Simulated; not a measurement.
A relaxation computed with an electronic-structure code, from input to last step.

```yaml
crystal:
  lattice:
    - [-5.3156548142, 5.3545352511, -1.2980543075]
    - [-5.2314938342, -1.4865497407, 4.5365660115]
    - [1.4730438471, 5.2695556491, 4.5357473895]
  atoms:
    - { symbol: Zn, position: [0.7426558815, 0.7129931264, 0.2098482629] }
    - { symbol: Zn, position: [0.932943838, 0.5061873728, 0.5086682785] }
    - { symbol: Zn, position: [0.1443165071, 0.6813267567, 0.6813101957] }
    - { symbol: Ag, position: [0.9416730192, 0.998135004, 0.0061585342] }
    - { symbol: Ag, position: [0.5581915306, 0.5032248613, 0.0031895954] }
    - { symbol: Ag, position: [0.5454287522, 0.0960805819, 0.1011090406] }
    - { symbol: Ag, position: [0.1437612594, 0.1941867825, 0.2006545527] }
    - { symbol: Ag, position: [0.7482506765, 0.3133806284, 0.2978046675] }
    - { symbol: Ag, position: [0.3599043091, 0.7972800362, 0.2999365998] }
    - { symbol: Ag, position: [0.3337483523, 0.3972929269, 0.4037012547] }
    - { symbol: Ag, position: [0.5607622118, 0.0086026244, 0.5034089868] }
    - { symbol: Ag, position: [0.9556323164, 0.8906548527, 0.4063069401] }
    - { symbol: Ag, position: [0.5454999714, 0.6038498831, 0.5944528851] }
    - { symbol: Ag, position: [0.7542169072, 0.2097350924, 0.701825339] }
    - { symbol: Ag, position: [0.3553945865, 0.3045021366, 0.804312965] }
    - { symbol: Ag, position: [0.7535469917, 0.7965844116, 0.8037152789] }
    - { symbol: Ag, position: [0.9563064871, 0.4053130769, 0.8942742783] }
    - { symbol: Ag, position: [0.3456076013, 0.8960608573, 0.8943871932] }
    - { symbol: In, position: [0.1472984341, 0.5999108277, 0.0979146513] }
    - { symbol: In, position: [0.1546908109, 0.0890100772, 0.6033259286] }
  symmetry: { detect: false }
basis:
  ecutwfc: 420
kpoints:
  mp_grid: { grid: [3, 3, 3] }
hamiltonian:
  xc: pbe
scf:
  occupations: { method: gaussian, width: 0.1 }
  lower_state_search: "off"
output:
  forces: true
  stress: true
  eigenvalues: true
relax:
  adjacent_minimum: "off"
  f_tol: 0.04
  max_steps: 25
  cell: { stress_tol: 0.3 }
```

```bash
dft run input.yaml --threads 4 --pin off --max-ram 9216MiB --backend cpu --events-out ev --progress --plain --runs-dir out
```

Level of theory: DFT PBE, scalar-relativistic, plane waves, PAW.

Of 4 frames 3 are shown, positions in Å and forces in eV/Å; the SCF threshold varies from step to step. Steps run on the plane waves of an earlier cell, with a Pulay correction in the pressure. The basis is chosen afresh for the last frame, the zero of the energies, and at times for earlier ones too; energy and pressure can step there, also at an unchanged geometry. Where two frames share a geometry here, they differ by under 2 meV/atom and 0.3 GPa.

```xyz
20
Lattice="-5.3157 5.3545 -1.2981 -5.2315 -1.4866 4.5366 1.4730 5.2696 4.5357" Properties=species:S:1:pos:R:3:forces:R:3 pbc="T T T" step=1 free_energy_over_end_meV_per_atom=4.67 pressure_GPa=0.02
Zn   -7.3686    4.0225    3.2224    0.0172   -0.0478    0.0283
Zn   -6.8580    6.9235    3.3925    0.0493   -0.0144   -0.0784
Zn   -3.3279    3.3501    5.9938    0.0281    0.0511   -0.0595
Ag  -10.2183    3.5909    3.3337   -0.0056   -0.0173   -0.0359
Ag   -5.5951    2.2576    1.5728    0.0389   -0.0020    0.0853
Ag   -3.2530    3.3105    0.1865   -0.0681   -0.0210   -0.0754
Ag   -1.4845    1.5385    1.6044   -0.0132   -0.0031   -0.0405
Ag   -5.1782    5.1100    1.8012    0.0818   -0.0449    0.0399
Ag   -5.6423    2.3225    4.5102   -0.0007    0.0291   -0.0060
Ag   -3.2579    3.3238    3.2002   -0.1004    0.0146   -0.0489
Ag   -2.2843    5.6426    1.5945    0.0098   -0.0130    0.0433
Ag   -9.1408    5.9340    4.6430    0.0504   -0.0435    0.0182
Ag   -5.1831    5.1557    4.7276    0.0561    0.0324   -0.0861
Ag   -4.0726    7.4250    3.1558    0.0157   -0.0130    0.0143
Ag   -2.2974    5.6887    4.5682   -0.0722    0.0046   -0.0361
Ag   -6.9890    7.0860    6.2811   -0.0229   -0.0419   -0.0060
Ag   -5.8865    9.2305    4.6536    0.0510    0.0069    0.0371
Ag   -5.2074    5.2316    7.6731   -0.0155    0.1096   -0.0304
In   -3.7772    0.4129    2.9745   -0.0850    0.0349    0.0840
In   -0.3992    3.8752    2.9395   -0.0148   -0.0214    0.1529
20
Lattice="-5.3551 5.3729 -1.4209 -5.1976 -1.5401 4.4681 1.5218 5.2002 4.4495" Properties=species:S:1:pos:R:3:forces:R:3 pbc="T T T" step=2 free_energy_over_end_meV_per_atom=0.72 pressure_GPa=0.33
Zn   -7.3533    3.9660    3.0727   -0.0118   -0.0013   -0.0133
Zn   -6.8359    6.8754    3.1545   -0.0031   -0.0193   -0.0367
Zn   -3.2724    3.2824    5.8570   -0.0099   -0.0006   -0.0064
Ag  -10.2246    3.5522    3.1208   -0.0044    0.0261   -0.0159
Ag   -5.5929    2.2402    1.5043   -0.0674    0.0185    0.0097
Ag   -3.2945    3.2998    0.0642    0.0290    0.0230   -0.0036
Ag   -1.4809    1.5134    1.5396    0.0020    0.0093    0.0036
Ag   -5.1506    5.0746    1.6430   -0.0384    0.0626   -0.0775
Ag   -5.6241    2.2820    4.4177    0.0208   -0.0390    0.1556
Ag   -3.2719    3.2789    3.0704    0.0143    0.0205   -0.0509
Ag   -2.2629    5.6035    1.4991    0.0347   -0.0073   -0.0181
Ag   -9.1052    5.8637    4.4507   -0.0139   -0.0192    0.0193
Ag   -5.1392    5.1123    4.5237   -0.0548   -0.0053    0.0377
Ag   -4.0479    7.3737    2.9999   -0.0057    0.0157    0.0053
Ag   -2.2806    5.6191    4.4404    0.0575   -0.0303    0.0618
Ag   -6.9590    6.9889    6.0325    0.0481    0.0043   -0.0478
Ag   -5.8543    9.1672    4.4651   -0.0082    0.0137    0.0920
Ag   -5.1594    5.1628    7.4741   -0.0014   -0.0568   -0.0293
In   -3.7869    0.3898    2.9520    0.0263   -0.0060   -0.0304
In   -0.3799    3.8264    2.9357   -0.0134   -0.0086   -0.0550
20
Lattice="-5.3609 5.3770 -1.4546 -5.1895 -1.5556 4.4700 1.5413 5.1952 4.4570" Properties=species:S:1:pos:R:3:forces:R:3 pbc="T T T" step=4 free_energy_over_end_meV_per_atom=0.00 pressure_GPa=-0.13
Zn   -7.3430    3.9487    3.0541    0.0060   -0.0104   -0.0016
Zn   -6.8290    6.8667    3.1074   -0.0107    0.0108    0.0072
Zn   -3.2557    3.2672    5.8480    0.0058   -0.0114   -0.0153
Ag  -10.2241    3.5442    3.0758   -0.0040   -0.0043   -0.0142
Ag   -5.6041    2.2445    1.5058   -0.0044    0.0032    0.0109
Ag   -3.2941    3.3068    0.0334    0.0021    0.0078   -0.0053
Ag   -1.4827    1.5154    1.5268   -0.0127    0.0055   -0.0084
Ag   -5.1521    5.0961    1.5962   -0.0045    0.0128   -0.0139
Ag   -5.6031    2.2562    4.4530    0.0240   -0.0117    0.0177
Ag   -3.2754    3.2864    3.0417   -0.0094    0.0168   -0.0081
Ag   -2.2463    5.5985    1.4899   -0.0044    0.0061    0.0034
Ag   -9.0897    5.8362    4.4331    0.0134   -0.0057    0.0015
Ag   -5.1368    5.1050    4.5033   -0.0071   -0.0045   -0.0029
Ag   -4.0309    7.3718    2.9931    0.0037    0.0024    0.0131
Ag   -2.2573    5.6048    4.4537    0.0070   -0.0047    0.0180
Ag   -6.9344    6.9701    5.9957   -0.0020    0.0006   -0.0112
Ag   -5.8376    9.1643    4.4677   -0.0036   -0.0088    0.0009
Ag   -5.1361    5.1373    7.4599    0.0073   -0.0196   -0.0122
In   -3.7795    0.3846    2.9521   -0.0109    0.0206   -0.0003
In   -0.3707    3.8125    2.9421    0.0044   -0.0057    0.0206
```

The run took 110 s on 4 threads of Intel(R) Xeon(R) Platinum 8488C (Sapphire Rapids) (shared host), peak memory 2.2 GiB.

The k mesh is coarse.